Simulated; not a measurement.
A trial form of MgZr₄N₂

These are results of DFT PBE, scalar-relativistic, plane waves, PAW, not measurements. Cutoff 420 eV, Gaussian smearing, Γ-centred meshes. Cell and atoms relax first on a coarse mesh, the cell is then made exact in the group found at 0.06 to 0.08 Å, and last on a converged mesh; the steps can't lower the symmetry of their start. No spin polarisation.

This trial cell of MgZr₄N₂ was written down by chemical analogy (I4/mmm, No. 139). Its size is a guess.

```xyz
7
Lattice="-1.6100 1.6100 10.1000 1.6100 -1.6100 10.1000 1.6100 1.6100 -10.1000" Properties=species:S:1:pos:R:3 pbc="T T T"
Mg    0.0000    0.0000    0.0000
Zr    0.0000    0.0000   16.1600
Zr    0.0000    0.0000   12.1200
Zr    0.0000    0.0000    4.0400
Zr    0.0000    0.0000    8.0800
N     0.0000    0.0000   14.1400
N     0.0000    0.0000    6.0600
```

Energies over the elements count from the elements' standard structures at the same level (N₂ as a molecule), with no fitted energy shifts.

Q: Where does the relaxation end?

A: The symmetry stays I4/mmm (No. 139). The volume per atom grows by 12.3 %, from 15.0 to 16.8 Å³. The shortest distance goes from 2.02 Å (Zr–N) to 2.19 Å (Zr–N). Conventional cell: a = 3.272 Å, c = 21.963 Å. Mg has 8 Zr at 3.13 Å and 4 Mg at 3.27 Å; around Zr on its first site lie 5 N at 2.26–2.32 Å and 12 Zr at 3.16–3.27 Å; Zr on its second site has 1 N at 2.19 Å, 4 Mg at 3.13 Å and 8 Zr at 3.26–3.27 Å; N has 6 Zr at 2.19–2.32 Å.

```cif
data_structure
_symmetry_space_group_name_H-M 'I4/mmm'
_symmetry_Int_Tables_number 139
_cell_length_a 3.2718
_cell_length_b 3.2718
_cell_length_c 21.9627
_cell_angle_alpha 90.000
_cell_angle_beta 90.000
_cell_angle_gamma 90.000
_cell_volume 235.10
loop_
_atom_site_label
_atom_site_type_symbol
_atom_site_symmetry_multiplicity
_atom_site_Wyckoff_symbol
_atom_site_fract_x
_atom_site_fract_y
_atom_site_fract_z
_atom_site_occupancy
Mg1 Mg 2 a 0.00000 0.00000 0.00000 1
Zr1 Zr 4 e 0.50000 0.50000 0.29899 1
Zr2 Zr 4 e 0.50000 0.50000 0.09632 1
N1 N 4 e 0.50000 0.50000 0.19617 1
```

Q: Give its energy and gap.

A: The energy over the elements is −1.00 eV/atom and the gap on the 14×14×14 mesh of the 7-atom cell is 0 eV (a metal).

The last run used Gaussian smearing of 0.10 eV. Symmetry constrained the relaxation, so the result can be a saddle point. Another cell of the same search, in P6_3/mmc, lies 17 meV/atom lower, so this cell isn't the stable form at this level.

Wall time of the runs, where recorded: PBE single point (7 atoms), 77 s; PBE cell relaxation (3 runs, 7 to 14 atoms), 62 s to 9.1 min each. They ran on one thread of Arm Neoverse V2. Launch command: `dft run input.yaml --threads 1 --pin off --max-ram 2560MiB --backend cpu --events-out ev --progress --plain --runs-dir out`. The times give a sense of scale, and aren't a controlled comparison. The hosts were shared, so the times are rough. The program was a development build.
